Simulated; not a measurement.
input.yaml

```yaml
crystal:
  lattice:
    - [0.0, 1.9734737307, 1.9734737307]
    - [1.9734737307, 0.0, 1.9734737307]
    - [1.9734737307, 1.9734737307, 0.0]
  atoms:
    - { symbol: Pd, position: [0.0, 0.0, 0.0] }
hamiltonian:
  xc: pbe
  pseudopotentials:
    kind: paw
    paw:
      Pd: "pseudopotentials/Pd.paw"
basis:
  ecutwfc: 420
  fft_grid_basis: typed
kpoints:
  mp_grid: { grid: [14, 14, 14], shift: [0, 0, 0] }
magnetization:
  spin_polarized: false
scf:
  occupations: { method: gaussian, width: 0.6 }
  lower_state_search: "off"
output:
  stress: true
```

Output

```
Engine: dft, x86_64-unknown-linux-gnu
Pseudopotentials: kind: paw
Pseudopotential: Pd, paw, valence charge 18, recommended cutoff 420 eV (normal) 
Functional definition: PBE
  parameter kappa = 0.804
  parameter beta = 0.06672455060314922
  exchange = pbe_x(kappa = kappa, mu = beta*pi^2/3)
  correlation = pbe_c(beta = beta)
Crystal: 1 atoms, lattice volume = 15.372 Å³
Basis set: ecut = 420 eV, 307 PW (Γ)
Bands: 13, of which v1, the nominal top of the filled ones, is band 9 counted from 1 (8 counted from 0)
Symmetry: 48 space group operations
Space group: Fm-3m (ITA 225), of the structure as read, at distance tolerance 2.5e-5 Å
k-points: 104 of 2744
Non-local potential: Pd, projectors of the file, l = 0: 2, l = 1: 2, l = 2: 2, l = 3: 1
PAW form: soft (Blöchl's): semilocal exchange-correlation on the pseudo side does not see the compensation charge
PAW one-centre angular grid: Pd, 590 points (default); XC on 64 Gauss nodes
Initial density: superposition of atomic densities (neutral atoms: chi_scale 0, normalization atom), corrected by the library's trained network
Initial wavefunctions: pseudopotential atomic-orbital guess
Functional: x = pbe(κ = 0.804, μ = 0.2195149727645171), c = pbe(β = 0.06672455060314922)
SCF iter   1: F=—  HF=-6973.004320 eV  |F-HF|=—  |Δ(HF+E_count)|=         —  Δρ=2.74e-3  dr2=6.62e-4  ethr=1.77e-3  ⟨swp⟩=4.9  Hψ=6757  notcnv=0
SCF iter   2: F=—  HF=-6973.004546 eV  |F-HF|=—  |Δ(HF+E_count)|=   2.26e-4  Δρ=1.23e-3  dr2=7.16e-5  ethr=3.68e-6  ⟨swp⟩=1.9  Hψ=2633  notcnv=0
SCF iter   3: F=—  HF=-6973.004649 eV  |F-HF|=—  |Δ(HF+E_count)|=   1.03e-4  Δρ=3.79e-4  dr2=1.18e-5  ethr=3.98e-7  ⟨swp⟩=1.7  Hψ=1630  notcnv=0
SCF iter   4: F=—  HF=-6973.004659 eV  |F-HF|=—  |Δ(HF+E_count)|=   9.48e-6  Δρ=5.00e-5  dr2=1.02e-7  ethr=6.58e-8  ⟨swp⟩=2.2  Hψ=1873  notcnv=0
iter 5 did not close the SCF: its close was put off for the readings that it lacked (scf_convergence_deferred on its scf_iter line)
SCF iter   5: F=-6973.004659 eV  HF=-6973.004659 eV  |F-HF|=2.56e-9  |Δ(HF+E_count)|=   6.18e-8  Δρ=1.19e-5  dr2=7.01e-9  ethr=5.67e-10  ⟨swp⟩=2.7  Hψ=2518  notcnv=0
SCF iter   6: F=-6973.004659 eV  HF=-6973.004659 eV  |F-HF|=2.93e-10  |Δ(HF+E_count)|=   2.01e-9  Δρ=3.34e-6  dr2=6.47e-10  ethr=3.90e-11  ⟨swp⟩=2.0  Hψ=3448  notcnv=0
SCF 1 converged in 6 iterations: F = -6973.004659 eV  dr2 = 6.47e-10
SCF converged after 6 iterations
Free energy (F): -6973.004659 eV
Harris-Foulkes:  -6973.004659 eV  (|F-HF|=2.93e-10)
Internal energy: -6972.756216 eV  (E = F + TS)
E sigma→0 (E₀):  -6972.880437 eV
Entropy (-TS):   -0.248443 eV (-248.443 meV/atom)
Fermi energy:    18.875404 eV
--- Per-component energies (eV) ---
  E_band       = -153.223153
  E_kinetic    = 513.039086
  E_local      = -1806.424613  (includes V_loc(G=0)·N_el)
  E_nonlocal   = 217.238598
  E_hartree    = 731.766308
  E_xc         = -168.432241
  E_vxc        = -211.293825  (∫ρ·V_xc dr)
  E_paw        = -3750.177839  (= ΣΔE_a)
  E_vpaw       = -329.315937  (= ΣTr[D̂ρ^β])
  E_aug_tail   = 0.000204  (compensation charges beyond the density's cutoff)
  E_ewald      = -2709.765719
  E_smearing   = -0.248443  (= −TS)
  E_closure    = 0.000000  (closes the sum)
  Σ components = -6973.004659   (vs F -6973.004659, Δ=0.00e0)
--- Stress (GPa, compression-positive) ---
        0.742727      -0.000000      -0.000000
       -0.000000       0.742727       0.000000
       -0.000000      -0.000000       0.742727
  P = ⅓ Tr σ = 0.7427 GPa (7.427 kbar)
```

Command:

```sh
dft run input.yaml --threads 1 --pin off --max-ram 3584MiB --backend cpu --events-out ev --progress --plain --runs-dir out
```

On 1 thread of Intel(R) Xeon(R) Platinum 8259CL CPU @ 2.50GHz (Skylake/Cascade Lake) (shared host) this took about 1.3 s of wall time and 1.3 s of CPU time.
